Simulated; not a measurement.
SiO2, before and after

The guess for SiO2 was made by a generator: sheets of the CrO2 type stacked, one a cell (R-3m, No. 166) (elements of the layers in order: SiO2 (CrO2 type)). A sheet's type names the database crystal that the layer was cut from.

start:

Space group R-3m:H (No. 166). a = 2.505 Å, b = 2.505 Å, c = 13.432 Å, α = 90.00°, β = 90.00°, γ = 120.00°
```json
{"atom": "Si", "site": "3b", "symmetry": "-3m", "x": "0.6667", "y": "0.3333", "z": "0.8333"}
{"atom": "O", "site": "6c", "symmetry": "3m", "x": "0.0000", "y": "0.0000", "z": "0.9028"}
```

The calculation used DFT PBE+D3(BJ), scalar-relativistic, plane waves, PAW. Cutoff 420 eV, Gaussian smearing, Γ-centred meshes. Cell and atoms relax first on a coarse mesh and then on a converged one. In between, the cell is made exact in the group found at 0.06 Å. The steps can't lower the symmetry of their start. No spin polarisation.

end:

Space group R-3m:H (No. 166). a = 2.686 Å, b = 2.686 Å, c = 14.700 Å, α = 90.00°, β = 90.00°, γ = 120.00°
```tsv
atom	site	symmetry	x	y	z
Si	3b	-3m	0.6667	0.3333	0.8333
O	6c	3m	0.0000	0.0000	0.8957
```

The symmetry stays R-3m (No. 166). The volume per atom grows by 25.8 %, from 8.1 to 10.2 Å³. The shortest distance goes from 1.72 Å (Si–O) to 1.80 Å (Si–O). The energy falls by about 0.22 eV/atom (the start's value is from the coarse mesh).

| Item | Value |
| --- | --- |
| Volume per atom | 10.2 Å³ |
| Density | 3.3 g/cm³ |
| Formation energy | −2.527 eV/atom |
| Gap on the 12×12×12 mesh of the 3-atom cell | 6.20 eV |

Energies over the elements count from the elements' standard structures at the same level (O₂ as a molecule), with no fitted energy shifts. A negative formation energy is needed for stability but isn't enough: competing phases decide.

The last run used Gaussian smearing of 0.02 eV. Kohn–Sham gaps at this level usually fall short of measured ones. A later test with randomly moved atoms led to a structure 10 meV/atom lower, so this end is a saddle point or a shallow minimum. In all, the 3 runs took 21 s on 1 thread of AMD EPYC 9R45 96-Core Processor (Zen 5), with other jobs on the host.
